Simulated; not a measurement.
## Property card for Cd2HgS3

Theory: DFT PBE, scalar-relativistic, plane waves, PAW.

Cutoff 420 eV; k points 8×8×4 on the computed 6-atom cell (Γ-centred); Gaussian smearing, width 0.02 eV; no spin polarisation.

The structure is relaxed at this level of theory with its symmetry kept, and needn't be the ground state of this composition.

```xyz
6
Lattice="3.6229 -2.0549 0.0144 3.6229 2.0549 0.0144 -1.1434 0.0000 9.6852" Properties=species:S:1:pos:R:3 pbc="T T T"
Cd    1.3934    1.2240    6.4323
Cd    4.7089    1.2240    3.2817
Hg    3.6229   -0.7874    0.0144
S     5.2215   -0.8621    1.7782
S     3.0512    0.0636    4.8570
S     0.8808   -0.8621    7.9358
```

| Item | Value |
| --- | --- |
| Space group | C2 (No. 5) |
| Volume per atom | 24.05 Å³ |
| Formation energy from the elements' standard states (uncorrected) | -0.419 eV/atom |
| Kohn–Sham band gap | 1.04 eV |
| Orbital (Löwdin) character of the top 1 eV of the valence band | S 3p 90 % |
| Orbital (Löwdin) character of the lowest 1 eV of the conduction band | Cd 5s 35 %, S 3p 33 %, S 3s 16 %, Hg 6s 10 % |
| Bader charge by site (e) | Cd (2 in the cell) 0.87, Hg (1 in the cell) 0.52, S (2 in the cell) -0.69, S (1 in the cell) -0.87 |

Spin-orbit coupling is left out, which matters for the bands of heavy elements.

Another cell of Cd2HgS3 relaxed alike, in P3m1, lies 70 meV/atom lower, so this cell isn't the stable form at this level.

The cell was found from a structure generator's guess, not taken from experiment. Kohn–Sham gaps at this level usually fall short of measured ones. Löwdin shares on free-atom orbitals overweight diffuse shells in the empty bands.

Wall times, where recorded: PBE single point (6 atoms), 9.1 min; PBE cell relaxation (2 runs, 6 to 12 atoms), 7.6 to 14 min each. They ran on one thread of Intel Xeon at 2.5 GHz (Skylake/Cascade Lake). Launch command: `dft run input.yaml --threads 1 --pin off --max-ram 2560MiB --backend cpu --events-out ev --progress --plain --runs-dir out`. The times give a sense of scale, and aren't a controlled comparison. The hosts were shared, and the program was a development build.
